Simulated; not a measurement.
MgSe: one input, then a changed one

The cell was built from the zincblende type and relaxed in the same program, and has space group F-43m; it needn't be a known or the stable phase.

First run: DFT, PBE, PAW with the program's default frozen-core files, scalar-relativistic.

Command: `dft run input.yaml --threads 1 --pin off --max-ram 2048MiB --backend cpu --events-out ev --progress --plain --runs-dir out` The run took 19 s on 1 thread of Arm Neoverse V2, on a shared host, peak memory 0.38 GiB.

```yaml
crystal:
  lattice:
    - [0.0, 2.9979446438, 2.9979446438]
    - [2.9979446438, 0.0, 2.9979446438]
    - [2.9979446438, 2.9979446438, 0.0]
  atoms:
    - { symbol: Mg, position: [0.0, 0.0, 0.0] }
    - { symbol: Se, position: [0.25, 0.25, 0.25] }
kpoints:
  mp_grid: { grid: [10, 10, 10] }
  band_path:
    path:
      - [0.0, 0.0, 0.0]
      - [-0.5, -0.5, 0.0]
      - [-0.375, -0.375, 0.25]
      - [-0.375, 0.0, 0.375]
      - [0.0, 0.0, 0.0]
      - [0.0, 0.0, 0.5]
      - [-0.5, -0.25, 0.25]
      - [-0.5, -0.5, 0.0]
    npoints: 14
scf:
  occupations: { method: fermi_dirac, width: 0.03 }
hamiltonian:
  xc: pbe
  pseudopotentials: { kind: paw }
output:
  forces: true
  stress: true
  eigenvalues: true
  efg: { contact_densities: true }
  populations: true
  bader: true
  dos: { projected: true, de: 0.2, e_range: [-14, 8] }
  write_density: true
  write_potential: true
  elf: true
  volumetric_format: npy
```

Result: converged; pressure -0.02 GPa; gap on the k mesh 2.54 eV; 6 SCF iterations.

The input is then changed:

```diff
@@ -21,5 +21,6 @@
     npoints: 14
 scf:
-  occupations: { method: fermi_dirac, width: 0.03 }
+  occupations: { method: tetrahedron_uncorrected }
+  eigensolver: { kind: davidson }
 hamiltonian:
   xc: pbe
@@ -31,9 +32,3 @@
   efg: { contact_densities: true }
   populations: true
-  bader: true
-  dos: { projected: true, de: 0.2, e_range: [-14, 8] }
-  write_density: true
-  write_potential: true
-  elf: true
-  volumetric_format: npy
```

Task: Predict the outcome of the changed run.

Result: It converged; energy at zero smearing 0.0 meV/atom from the first run; pressure -0.02 GPa; gap on the k mesh 2.54 eV; 6 SCF iterations.
